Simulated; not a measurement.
Computed with DFT PBE, scalar-relativistic, plane waves, PAW. Cutoff 420 eV, Γ-centred meshes of about 0.25 Å⁻¹ or finer for metals and 0.3 Å⁻¹ for insulators (2π included), Gaussian smearing. No spin polarisation.

Relaxed structures of Bi3O, with energies over the first row. Coordination counts Bi atoms around O (those within 1.25 times the shortest such distance or 1.15 times the sum of covalent radii, 1.27 where that leaves under three).

| # | form | sites | V (Å³/atom) | coordination | ΔE (meV/atom) |
| --- | --- | --- | --- | --- | --- |
| 1 | P4/nmm | Bi 2c, 2c, 2c; O 2a | 26.1 | O 4 | 0 |
| 2 | P4/mmm | Bi 1b, 2f; O 1c | 27.8 | O 4 | 121 |
| 3 | P-4m2 | Bi 1a, 2g; O 1c | 27.0 | O 4 | 136 |

A further structure, relaxed alike:

```cif
data_structure
_symmetry_space_group_name_H-M 'R-3m:H'
_symmetry_Int_Tables_number 166
_cell_length_a 7.7917
_cell_length_b 7.7917
_cell_length_c 15.3261
_cell_angle_alpha 90.000
_cell_angle_beta 90.000
_cell_angle_gamma 120.000
_cell_volume 805.79
loop_
_atom_site_label
_atom_site_type_symbol
_atom_site_symmetry_multiplicity
_atom_site_Wyckoff_symbol
_atom_site_fract_x
_atom_site_fract_y
_atom_site_fract_z
_atom_site_occupancy
Bi1 Bi 18 h 0.49818 0.50182 0.26573 1
O1 O 6 c 0.33333 0.66667 0.03628 1
```

**Question.** Where does it fall in the ranking, and at what energy?

**Answer.** It is the highest, 169 meV/atom above row 1, with space group R-3m (No. 166) and 33.6 Å³/atom. Counting Bi atoms around O, this cell has O 3 and row 1 has O 4. Around Bi lie 1 O at 2.28 Å and 2 Bi at 3.08 Å; O has 3 Bi at 2.28 Å.

For metals, differences of a few meV/atom aren't resolved. Spin–orbit coupling, which can matter for Bi, is left out. In P4/mmm, P-4m2 an odd number of electrons in the primitive cell allows no gap without spin; a larger cell or a magnetic state could open one. With atoms moved at random, row 1 came back. Row 2, row 3 and the further cell had no clear such test and can be saddle points.

Wall-clock times, where recorded: PBE cell relaxation (4 runs, 4 to 8 atoms), 67 s to 4.2 min each on one thread; PBE phonon run, 24 min on 3 threads. They ran on Arm Neoverse V1. Launch command of the longest: `dft run input.yaml --threads 3 --pin off --max-ram 7680MiB --backend cpu --events-out ev --progress --plain --runs-dir out`. The times give a sense of scale, and aren't a controlled comparison. The hosts were shared with other jobs. The program was a development build.
